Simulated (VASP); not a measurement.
# HfO2 (Fm-3m) in VASP: a series of runs

The runs below take HfO2 through single point, with HSE06, PBE.

Program: VASP 6.6.1. These are calculated values, not measurements. Logs are shortened: lines on timing, memory, paths and dates and some standing lists are left out, and cuts for length are marked.

### 1 The crystal as given

Symmetry: Fm-3m, No. 225, cubic system. The conventional cell has a = 5.058 Å, b = 5.058 Å, c = 5.058 Å, α = 90.00°, β = 90.00°, γ = 90.00°. Around Hf (site symmetry m-3m) lie 8 O at 2.19 Å. O (site symmetry -43m) has 4 Hf at 2.19 Å as nearest neighbours.

The cell was built by a generator and needn't be a form met in nature.

### 2 Single point, HSE06

Input file POSCAR:

```
HfO2
1.0
    0.0000000000      2.5291823194      2.5291823194
    2.5291823194      0.0000000000      2.5291823194
    2.5291823194      2.5291823194      0.0000000000
Hf O
1 2
Direct
    0.0000000000      0.0000000000      0.0000000000
    0.2500000000      0.2500000000      0.2500000000
    0.7500000000      0.7500000000      0.7500000000
```

Input file INCAR.step1:

```
SYSTEM = HfO2
ALGO = Normal ; EDIFF = 1E-5
ENCUT = 520 ; GGA = PE
ISIF = 2 ; ISMEAR = 0
LASPH = .TRUE. ; LCHARG = .FALSE.
LREAL = .FALSE. ; LWAVE = .TRUE.
NBANDS = 18 ; NELM = 100
PREC = Accurate ; SIGMA = 0.01
```

Input file INCAR.step2:

```
SYSTEM = HfO2
ALGO = Normal ; EDIFF = 1E-7
ENCUT = 520 ; GGA = PE
HFSCREEN = 0.2079 ; ISIF = 2
ISMEAR = 0 ; ISTART = 1
LASPH = .TRUE. ; LCHARG = .FALSE.
LHFCALC = .TRUE. ; LREAL = .FALSE.
LWAVE = .FALSE. ; NBANDS = 18
NELM = 100 ; PREC = Accurate
PRECFOCK = Normal ; SIGMA = 0.01
```

Input file KPOINTS:

```
k-points
0
G
  4 4 4
  0 0 0
```

Potentials or basis: VASP PAW PBE potentials, release 64 (Hf_pv, O).

The run is started by

```sh
> cat potpaw_PBE.64/Hf_pv/POTCAR potpaw_PBE.64/O/POTCAR > POTCAR
> cp INCAR.step1 INCAR
> mpirun -np 1 vasp_std > vasp.out
> cp INCAR.step2 INCAR
> mpirun -np 1 vasp_std > vasp.out
```

OUTCAR:

```text
SYSTEM = HfO2
   EDIFF = 1E-7
   ENCUT = 520
   GGA = PE
   HFSCREEN = 0.2079
   ISIF = 2
   ISMEAR = 0
   ISTART = 1
   LASPH = .TRUE.
   LHFCALC = .TRUE.
   LREAL = .FALSE.
   NELM = 100
   PREC = Accurate
   PRECFOCK = Normal

 ion  position               nearest neighbor table
   1  0.000  0.000  0.000-   3 2.19   3 2.19   3 2.19   2 2.19   2 2.19   2 2.19   3 2.19   2 2.19

   2  0.250  0.250  0.250-   1 2.19   1 2.19   1 2.19   1 2.19
   3  0.750  0.750  0.750-   1 2.19   1 2.19   1 2.19   1 2.19

  LATTYP: Found a face centered cubic cell.
 ALAT       =     5.0583646388

  Lattice vectors:

 A1 = (   0.0000000000,   2.5291823194,   2.5291823194)
 A2 = (   2.5291823194,   0.0000000000,   2.5291823194)
 A3 = (   2.5291823194,   2.5291823194,   0.0000000000)

Analysis of symmetry for initial positions (statically):
=====================================================================
 Subroutine PRICEL returns:
 Original cell was already a primitive cell.

 Routine SETGRP: Setting up the symmetry group for a
 face centered cubic supercell.

 Subroutine GETGRP returns: Found 48 space group operations
 (whereof 48 operations were pure point group operations)
 out of a pool of 48 trial point group operations.

The static configuration has the point symmetry O_h .

Analysis of symmetry for dynamics (positions and initial velocities):
=====================================================================
 Subroutine PRICEL returns:
 Original cell was already a primitive cell.

 Routine SETGRP: Setting up the symmetry group for a
 face centered cubic supercell.

 Subroutine GETGRP returns: Found 48 space group operations
 (whereof 48 operations were pure point group operations)
 out of a pool of 48 trial point group operations.

The dynamic configuration has the point symmetry O_h .

 Subroutine INISYM returns: Found 48 space group operations
 (whereof 48 operations are pure point group operations),
 and found     1 'primitive' translations

----------------------------------------------------------------------------------------

                                     Primitive cell

  volume of cell :      32.3572

  direct lattice vectors                    reciprocal lattice vectors
     0.000000000  2.529182319  2.529182319    -0.197692351  0.197692351  0.197692351
     2.529182319  0.000000000  2.529182319     0.197692351 -0.197692351  0.197692351
     2.529182319  2.529182319  0.000000000     0.197692351  0.197692351 -0.197692351

  length of vectors
     3.576803938  3.576803938  3.576803938     0.342413197  0.342413197  0.342413197

  position of ions in fractional coordinates (direct lattice)
     0.000000000  0.000000000  0.000000000
     0.250000000  0.250000000  0.250000000
     0.750000000  0.750000000  0.750000000

  ion indices of the primitive-cell ions
   primitive index   ion index
                 1           1
                 2           2
                 3           3

----------------------------------------------------------------------------------------

 KPOINTS: k-points

Automatic generation of k-mesh.
 Grid dimensions read from file:
 generate k-points for:    4    4    4

 Generating k-lattice:

  Cartesian coordinates                     Fractional coordinates (reciprocal lattice)
    -0.049423088  0.049423088  0.049423088     0.250000000  0.000000000  0.000000000
     0.049423088 -0.049423088  0.049423088     0.000000000  0.250000000  0.000000000
     0.049423088  0.049423088 -0.049423088     0.000000000  0.000000000  0.250000000

  Length of vectors
     0.085603299  0.085603299  0.085603299

  Shift w.r.t. Gamma in fractional coordinates (k-lattice)
     0.000000000  0.000000000  0.000000000

 Subroutine IBZKPT returns following result:
 ===========================================

 Found      8 irreducible k-points:

 Following reciprocal coordinates:
            Coordinates               Weight
  0.000000  0.000000  0.000000      1.000000
  0.250000  0.000000  0.000000      8.000000
  0.500000  0.000000  0.000000      4.000000
  0.250000  0.250000  0.000000      6.000000
  0.500000  0.250000  0.000000     24.000000
 -0.250000  0.250000  0.000000     12.000000
  0.500000  0.500000  0.000000      3.000000
 -0.250000  0.500000  0.250000      6.000000
   k-points           NKPTS =      8   k-points in BZ     NKDIM =     64   number of bands    NBANDS=     18
   number of dos      NEDOS =    301   number of ions     NIONS =      3
   total plane-waves  NPLWV =  21952
   dimension x,y,z NGX =    28 NGY =   28 NGZ =   28
   dimension x,y,z NGXF=    56 NGYF=   56 NGZF=   56
   ions per type =               1   2
   NGX,Y,Z   is equivalent  to a cutoff of  13.01, 13.01, 13.01 a.u.
   NGXF,Y,Z  is equivalent  to a cutoff of  26.03, 26.03, 26.03 a.u.
 SYSTEM =  HfO2
   PREC   = accura    normal or accurate (medium, high low for compatibility)
   ISTART =      1    job   : 0-new  1-cont  2-samecut
   ICHARG =      0    charge: 1-file 2-atom 10-const
   ISPIN  =      1    spin polarized calculation?
   LNONCOLLINEAR =      F non collinear calculations
   LSORBIT =      F    spin-orbit coupling
   LASPH  =      T    aspherical Exc in radial PAW
   ENCUT  =  520.0 eV  38.22 Ry    6.18 a.u.   6.65  6.65  6.65*2*pi/ulx,y,z
   NELM   =    100;   NELMIN=  2; NELMDL=  0     # of ELM steps
   EDIFF  = 0.1E-06   stopping-criterion for ELM
   LREAL  =      F    real-space projection
   EDIFFG = 0.1E-05   stopping-criterion for IOM
   NSW    =      0    number of steps for IOM
   IBRION =     -1    ionic relax: 0-MD 1-quasi-New 2-CG
   NFREE  =      0    steps in history (QN), initial steepest desc. (CG)
   ISIF   =      2    stress and relaxation
   ISYM   =      3    0-nonsym 1-usesym 2-fastsym
   POTIM  = 0.5000    time-step for ionic-motion
   TEBEG  =    0.0;   TEEND  =   0.0 temperature during run
   PSTRESS=    0.0 pullay stress
   NELECT =      22.0000    total number of electrons
   NUPDOWN=      -1.0000    fix difference up-down
   EMIN   =  10.00;   EMAX   =-10.00  energy-range for DOS
   EFERMI =   0.00;   METHOD = LEGACY
   ISMEAR =     0;   SIGMA  =   0.01  broadening in eV -4-tet -1-fermi 0-gaus
   EFERMI_NEDOS =   21; number of points for ismear=-14 and -15
   IALGO  =     38    algorithm
   IMIX   =      1    mixing-type and parameters
     AMIX     =   0.40;   BMIX     =  1.00
     AMIX_MAG =   1.60;   BMIX_MAG =  1.00
  volume/ion in A,a.u.               =      10.79        72.79
  Fermi-wavevector in a.u.,A,eV,Ry     =   1.439546  2.720348 28.195259  2.072293
  Thomas-Fermi vector in A             =   2.558390
   LORBIT       =      0    0 simple, 1 ext, 2 COOP (PROOUT), +10 PAW based schemes
   GGA     = PE    functional components
   LHFCALC =     T    Hartree Fock is set to
   PRECFOCK=normal    Normal, Fast or Accurate (Low or Medium for compatibility)
   ENCUT4O =  -1.0   cutoff for four orbital integrals eV
   NKREDX  =     1    reduce k-point grid by
   NKREDY  =     1    reduce k-point grid by
   NKREDZ  =     1    reduce k-point grid by
   AEXX    =    0.2500 exact exchange contribution
   HFSCREEN=    0.2079 screening length (either q_TF or 0.3 A-1)
   HFSCREENC=   0.2079 screening length for correlation (either q_TF or 0.3 A-1)
   ENCUTFOCK=  -1.0 apply spherical cutoff to Coloumb kernel
   IVDW    =     0    specifies the selected vdW correction
   LEPSILON=     F    determine dielectric tensor
   LRPA    =     F    only Hartree local field effects (RPA)
 non-spin polarized calculation
 Gauss-broadening in eV      SIGMA  =   0.01
  energy-cutoff  :      520.00
  volume of cell :       32.36
 maximum number of plane-waves:       893
 NGX is ok and might be reduce to    28
  NGX = 20; NGY = 20; NGZ = 20

 number of electron      21.9999992 magnetization

 Free energy of the ion-electron system (eV)
  ---------------------------------------------------
  ext. energy  EPLUGINS =         0.00000000
  ---------------------------------------------------
  free energy    TOTEN  =       -36.26071972 eV

  energy without entropy =      -36.26071972  energy(sigma->0) =      -36.26071972

 E-fermi :   3.4496     XC(G=0):  -9.7254

 val. band max:        3.2933597368   @ k =   0.5000   0.5000   0.0000
 cond. band min:       8.6579935955   @ k =   0.5000   0.5000   0.0000
 fundamental gap:      5.3646338587
 Fermi energy:         3.4495620419

 k-point     1 :       0.0000    0.0000    0.0000
  band No.  band energies     occupation
      1     -27.8779      2.00000
      2     -27.8779      2.00000
      3     -27.8779      2.00000
      4     -17.2025      2.00000
      5     -13.9651      2.00000
      6      -2.5345      2.00000
[... 10 lines left out ...]
     17      15.7562      0.00000
     18      18.9276      0.00000

 k-point     2 :       0.2500    0.0000    0.0000
  band No.  band energies     occupation
      1     -28.1570      2.00000
      2     -27.9094      2.00000
      3     -27.9094      2.00000
      4     -16.4308      2.00000
      5     -14.5077      2.00000
      6      -1.9592      2.00000
[... 10 lines left out ...]
     17      14.9123      0.00000
     18      17.9253      0.00000

 k-point     3 :       0.5000    0.0000    0.0000
  band No.  band energies     occupation
      1     -28.4122      2.00000
      2     -27.9409      2.00000
      3     -27.9409      2.00000
      4     -15.8956      2.00000
      5     -14.6537      2.00000
      6      -1.3741      2.00000
[... 10 lines left out ...]
     17      14.6222      0.00000
     18      18.0257      0.00000

 k-point     4 :       0.2500    0.2500    0.0000
  band No.  band energies     occupation
      1     -28.1766      2.00000
      2     -27.9556      2.00000
      3     -27.9556      2.00000
      4     -16.0943      2.00000
      5     -14.7314      2.00000
      6      -1.8095      2.00000
[... 10 lines left out ...]
     17      14.2742      0.00000
     18      18.7650      0.00000

 k-point     5 :       0.5000    0.2500    0.0000
  band No.  band energies     occupation
      1     -28.3393      2.00000
      2     -28.0834      2.00000
      3     -27.9867      2.00000
      4     -15.4040      2.00000
      5     -14.9586      2.00000
      6      -2.4037      2.00000
[... 10 lines left out ...]
     17      16.2992      0.00000
     18      18.8560      0.00000

 k-point     6 :      -0.2500    0.2500    0.0000
  band No.  band energies     occupation
      1     -28.2632      2.00000
      2     -28.1012      2.00000
      3     -27.9408      2.00000
      4     -15.6222      2.00000
      5     -14.9117      2.00000
      6      -2.0914      2.00000
[... 10 lines left out ...]
     17      16.0903      0.00000
     18      18.4838      0.00000

 k-point     7 :       0.5000    0.5000    0.0000
  band No.  band energies     occupation
      1     -28.4422      2.00000
      2     -28.0320      2.00000
      3     -28.0320      2.00000
      4     -15.3531      2.00000
      5     -14.8187      2.00000
      6      -3.6976      2.00000
[... 10 lines left out ...]
     17      18.4128      0.00000
     18      18.9250      0.00000

 k-point     8 :      -0.2500    0.5000    0.2500
  band No.  band energies     occupation
      1     -28.2424      2.00000
      2     -28.2424      2.00000
      3     -28.0341      2.00000
      4     -15.0784      2.00000
      5     -15.0784      2.00000
      6      -2.4678      2.00000
[... 10 lines left out ...]
     17      18.0140      0.00000
     18      18.9252      0.00000

------------------------ aborting loop because EDIFF is reached ----------------------------------------

  FORCE on cell =-STRESS in cart. coord.  units (eV):
  Direction    XX          YY          ZZ          XY          YZ          ZX
  --------------------------------------------------------------------------------------
  -------------------------------------------------------------------------------------
  Total       -1.0651460     -1.0651460     -1.0651460     -0.0000000     -0.0000000      0.0000000
  in kB      -52.7411154    -52.7411154    -52.7411154     -0.0000000     -0.0000000      0.0000000
  external PRESSURE =     -52.7411154 kB  Pullay stress =       0.0000000 kB

 VOLUME and BASIS-vectors are now :
 -----------------------------------------------------------------------------
  energy-cutoff  :      520.00
  volume of cell :       32.36
      direct lattice vectors                 reciprocal lattice vectors
     0.000000000  2.529182319  2.529182319    -0.197692351  0.197692351  0.197692351
     2.529182319  0.000000000  2.529182319     0.197692351 -0.197692351  0.197692351
     2.529182319  2.529182319  0.000000000     0.197692351  0.197692351 -0.197692351

 POSITION                                       TOTAL-FORCE (eV/Angst)
 -----------------------------------------------------------------------------------
      0.00000      0.00000      0.00000        -0.000000     -0.000000      0.000000
      1.26459      1.26459      1.26459        -0.000000     -0.000000     -0.000000
      3.79377      3.79377      3.79377         0.000000      0.000000      0.000000
 -----------------------------------------------------------------------------------
    total drift:                                0.000000      0.000000      0.000000

  FREE ENERGIE OF THE ION-ELECTRON SYSTEM (eV)
  ---------------------------------------------------
  free  energy   TOTEN  =       -36.2607197162 eV

  energy  without entropy=      -36.2607197162  energy(sigma->0) =      -36.26071972
```

Run time: 5.8 min. Hardware: 1 thread of AMD EPYC 9R45 (Zen 5), shared host; peak memory 0.23 GiB.

Results:

```yaml
Free_energy: -36.2607 eV
Pressure: -5.3 GPa
Band_gap_on_the_k_mesh: 5.36 eV, direct
```

Caveat: the k mesh is coarse (spacing up to 0.54 Å⁻¹), so the values aren't converged, least of all with exact exchange; the PAW data sets were made with another functional, which shifts forces and pressure a little; spin-orbit coupling is left out, which moves the levels of the heavy elements.

### 3 Single point, PBE

Input file INCAR:

```
ALGO = Normal
EDIFF = 1E-6
ENCUT = 520
GGA = PE
ISIF = 2
ISMEAR = 0
LASPH = True
LCHARG = False
LREAL = False
LWAVE = False
NBANDS = 18
NELM = 100
PREC = Accurate
SIGMA = 0.01
```

Input file KPOINTS:

```
k-points
0
Gamma
  6 6 6
```

POSCAR is that of step 2.

Potentials or basis: VASP PAW PBE potentials, release 64 (Hf_pv, O).

The run is started by

```sh
> cat potpaw_PBE.64/Hf_pv/POTCAR potpaw_PBE.64/O/POTCAR > POTCAR
> mpirun -np 1 vasp_std > vasp.out
```

Run time: 7.6 s. Hardware: 1 thread of AMD EPYC 9R45 (Zen 5), shared host; peak memory 0.12 GiB.

Results (log left out):

| Item | Value |
| --- | --- |
| Free energy | -30.2460 eV |
| Pressure | 2.1 GPa |
| Band gap on the k mesh | 3.82 eV, direct |

Levels at points of the mesh, in eV from the valence-band top:
```
           k point  band 7  band 8  band 9  band 10  band 11  band 12  band 13  band 14  band 15  band 16
(0.00, 0.00, 0.00)   -5.38   -5.38   -0.61    -0.61    -0.61     3.90     3.90     5.89    10.51    10.51
(0.50, 0.00, 0.00)   -4.34   -3.05   -2.74    -1.84    -1.84     4.63     4.63     7.05     9.09     9.46
(0.50, 0.50, 0.00)   -3.48   -3.48   -1.54    -1.54     0.00     3.82     5.54     6.70     8.22     8.22
```

Caveat: spin-orbit coupling is left out, which moves the levels of the heavy elements.
